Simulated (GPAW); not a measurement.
CuO:

```
Cu O
1.0
     2.83633    0.00000    0.00000
    -1.41816    2.45633    0.00000
     0.00000    0.00000    2.76811
Cu O
1 1
Direct
  0.00000 0.00000 0.00000
  0.66667 0.33333 0.50000
```

Measurements of this composition are mostly on another form, of space group No. 15.

| Quantity | Value |
| --- | --- |
| Program | GPAW 26.7.0 |
| Task | relaxation of cell and atoms |
| Functional | PBEsol |
| Potentials or basis | PAW data sets generated in the run's folder for this functional |
| Cutoff | 800 eV |
| Basis | pw |
| k mesh | 8 × 8 × 7 |
| Occupations | fermi-dirac, width 0.05 eV |
| Spin | no spin polarisation |

At the start: pressure -7.7 GPa; volume 9.64 Å³/atom.

Task: Where does the relaxation end?

Result: Over 7 steps the energy falls by 15.9 meV/atom and the volume is 9.31 Å³/atom (-3.5 %); space group P-6m2 (No. 187, to 0.05 Å).

The path:
| step | energy change (eV) | largest force (eV/Å) | pressure (GPa) | volume (Å³) |
| --- | --- | --- | --- | --- |
| 1 | 0.0000 | 0.0000 | -7.71 | 19.29 |
| 2 | -0.0110 | 0.0000 | -5.93 | 19.09 |
| 3 | -0.0274 | 0.0000 | 1.70 | 18.40 |
| 4 | -0.0284 | 0.0000 | 1.13 | 18.45 |
| 5 | -0.0312 | 0.0000 | -0.31 | 18.61 |
| 6 | -0.0318 | 0.0000 | -0.34 | 18.63 |
| 7 | -0.0318 | 0.0000 | -0.08 | 18.61 |

Final structure:
```xyz
2
Lattice="2.8415 0.0000 0.0000 -1.4208 2.4608 0.0000 0.0000 0.0000 2.6620" Properties=species:S:1:pos:R:3 pbc="T T T"
Cu    0.0000    0.0000    0.0000
O     1.4208    0.8203    1.3310
```

Caveat: with this Cu data set, volumes or pressures lay over 1.5 % or 2 GPa off other programs in two to four cells of ten; the real-space grid changes only in steps as the cell moves; an odd number of electrons without spin polarisation forces a metal; a magnetic or distorted state may lie lower; the run has no spin polarisation.

The PBEsol cell relaxation behind this (2 atoms in its input) took 1.7 min of wall time on one thread of Arm Neoverse V1. The host was shared with other jobs.
